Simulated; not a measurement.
Method: DFT PBE, scalar-relativistic, plane waves, PAW. All cells share a 420 eV cutoff and Γ-centred k meshes spaced at most about 0.3 Å⁻¹ (about 0.25 or finer for metals, 2π included). No spin polarisation in the final relaxations.

These are static total energies at zero pressure. All come from trial cells, and lower structures may exist.

Problem. Order these relaxed structures of ZnInO by energy, lowest first, with the energy over the lowest of them.
A. Space group P4/nmm (No. 129), tetragonal, a = 3.006 Å, c = 11.005 Å. Around Zn lie 5 O at 2.13–2.19 Å and 8 Zn at 3.01–3.04 Å; In is surrounded by 1 O at 2.95 Å and 4 In at 3.01 Å; O is surrounded by 5 Zn at 2.13–2.19 Å and 1 In at 2.95 Å.
B. Space group P4/nmm (No. 129), tetragonal, a = 3.967 Å, c = 7.502 Å. Around Zn lie 4 O at 2.04 Å and 4 Zn at 2.81 Å; In has 4 In at 3.06 Å; O is surrounded by 4 Zn at 2.04 Å.
C. Space group Pmmm (No. 47), orthorhombic, a = 3.650 Å, b = 4.047 Å, c = 4.206 Å. Zn has 2 O at 1.83 Å, 8 In at 3.44 Å, 2 Zn at 3.65 Å and 4 Zn at 4.05–4.21 Å; around In lie 4 O at 2.92 Å, 8 Zn at 3.44 Å, 2 In at 3.65 Å and 4 In at 4.05–4.21 Å; O is surrounded by 2 Zn at 1.83 Å and 4 In at 2.92 Å.
D. Space group Cmcm (No. 63), orthorhombic, a = 6.281 Å, b = 5.820 Å, c = 6.189 Å. Zn is surrounded by 2 O at 2.02 Å, 1 In at 2.79 Å and 5 In at 3.03–3.14 Å; In has 2 O at 2.32 Å, 1 Zn at 2.79 Å and 5 Zn at 3.03–3.14 Å; O is surrounded by 2 Zn at 2.02 Å and 2 In at 2.32 Å.

Solution. A (0 meV/atom), B (121 meV/atom), D (244 meV/atom), C (272 meV/atom). Forms: A P4/nmm; B P4/nmm; D Cmcm; C Pmmm. Counting O atoms around In and Zn (those within 1.25 times the shortest such distance or 1.15 times the sum of covalent radii, 1.27 where that leaves under three; the shortest distance is added where it exceeds 1.18 times the sum of covalent radii): A has Zn 5, In 1 from 2.9 Å; B has Zn 4, In 6 from 3.6 Å; D has Zn 2, In 2; C has Zn 2, In 4 from 2.9 Å.

Weakly bound directions are ill-defined at this level, which has no dispersion term (P4/nmm at 19.7 Å³/atom), and this can change margins and order among such cells. In Pmmm an odd number of electrons in the primitive cell allows no gap without spin; a larger cell or a magnetic state could open one. Cells relaxed within their symmetry can be saddle points. Some structure types and database cells were kept out of the candidates from the start, so a known form may be missing.

Time and hardware: 4 of the runs behind this (PBE cell relaxation; inputs of 3 to 6 atoms) needed 89 s to 15 min of wall time each, on one thread of Intel Xeon at 2.5 GHz (Skylake/Cascade Lake). Launch command: `dft run input.yaml --threads 1 --pin off --max-ram 2560MiB --backend cpu --events-out ev --progress --plain --runs-dir out`. The hosts were shared, so the times are rough. The program was a development build.
